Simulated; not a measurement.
# EuCu2As2 (I4/mmm): energies of magnetic orders

One table from this session's results is given with a row withheld; the runs are named, their logs left out.

Method: DFT PBE, scalar-relativistic, plane waves, PAW.

## The system as given

It takes space group I4/mmm (No. 139, tetragonal). Conventional cell: a = 4.068 Å, b = 4.068 Å, c = 11.232 Å, α = 90.00°, β = 90.00°, γ = 90.00°. Eu (site symmetry 4/mmm) is surrounded by 8 As at 3.20 Å and 8 Cu at 3.47 Å. Around Cu (site symmetry -4m2) lie 4 As at 2.47 Å. As (site symmetry 4mm) has 4 Cu at 2.47 Å and 1 As at 2.81 Å and 4 Eu at 3.20 Å as nearest neighbours.

As a file:

```xyz
5
Lattice="-2.0338 2.0338 5.6158 2.0338 -2.0338 5.6158 2.0338 2.0338 -5.6158" Properties=species:S:1:pos:R:3 pbc="T T T"
Eu    0.0000    0.0000    0.0000
Cu    0.0000    2.0338    2.8079
Cu    2.0338    0.0000    2.8079
As    0.0000    0.0000    4.2107
As    0.0000    0.0000    7.0209
```

An earlier run at PBE left this cell at 18.583 Å³/atom and 0.01 GPa (14×14×14 mesh).

Set-up of the first run:

Contents of input.yaml:

```yaml
crystal:
  lattice:
    - [4.0675856716, 0.0, 0.0]
    - [0.0, 4.0675856716, 0.0]
    - [0.0, 0.0, 11.2315814587]
  atoms:
    - { symbol: Eu, position: [0.0, 0.0, 0.0], spin: 7.0 }
    - { symbol: Cu, position: [0.0, 0.5, 0.25] }
    - { symbol: Cu, position: [0.5, 0.0, 0.25] }
    - { symbol: As, position: [0.0, 0.0, 0.3748965841] }
    - { symbol: As, position: [0.0, 0.0, 0.6251034159] }
    - { symbol: Eu, position: [0.5, 0.5, 0.5], spin: 7.0 }
    - { symbol: Cu, position: [0.5, 1.0, 0.75] }
    - { symbol: Cu, position: [1.0, 0.5, 0.75] }
    - { symbol: As, position: [0.5, 0.5, 0.8748965841] }
    - { symbol: As, position: [0.5, 0.5, 1.1251034159] }
basis:
  ecutwfc: 420
  ecutrho_ratio: 4
kpoints:
  mp_grid: { grid: [8, 8, 4] }
hamiltonian:
  xc: pbe
scf:
  occupations: { method: gaussian, width: 0.05 }
  lower_state_search: "off"
output:
  forces: true
  stress: true
  eigenvalues: true
  populations: true
magnetization:
  spin_polarized: true
```

Command:

```sh
dft run input.yaml --threads 2 --pin off --max-ram 5120MiB --backend cpu --events-out ev --progress --plain --runs-dir out
```

Steps of the session up to this table: Ferromagnetic, larger cell; Antiferromagnetic, propagation vector (1, 1, 1); Antiferromagnetic, propagation vector (1/2, 1/2, 0); Antiferromagnetic, propagation vector (1/2, 0, 1/2).

One table of the session follows, with a row left open; its other results are not shown here.

```
                                              order  above the lowest (meV/atom)
                                      ferromagnetic                          1.3
    antiferromagnetic, propagation vector (1, 1, 1)                          0.0
antiferromagnetic, propagation vector (1/2, 1/2, 0)                            ?
antiferromagnetic, propagation vector (1/2, 0, 1/2)                          1.3
```

Estimate the missing values for antiferromagnetic, propagation vector (1/2, 1/2, 0).

**Answer.** above the lowest (meV/atom): 2.3. In the column «above the lowest (meV/atom)» it is the highest.

To keep in mind: Only these orders were tried, at zero temperature; the one found in experiment may not be among them.

Wall times, where recorded: PBE single point (6 runs, 10 atoms), 34 s to 1.9 min each; PBE cell relaxation (2 runs, 5 to 10 atoms), 3.2 to 7.5 min each. They ran on 2 threads of Intel Xeon 6975P-C (Granite Rapids). The times give a sense of scale, and aren't a controlled comparison. The hosts were shared with other jobs. The program was a development build.
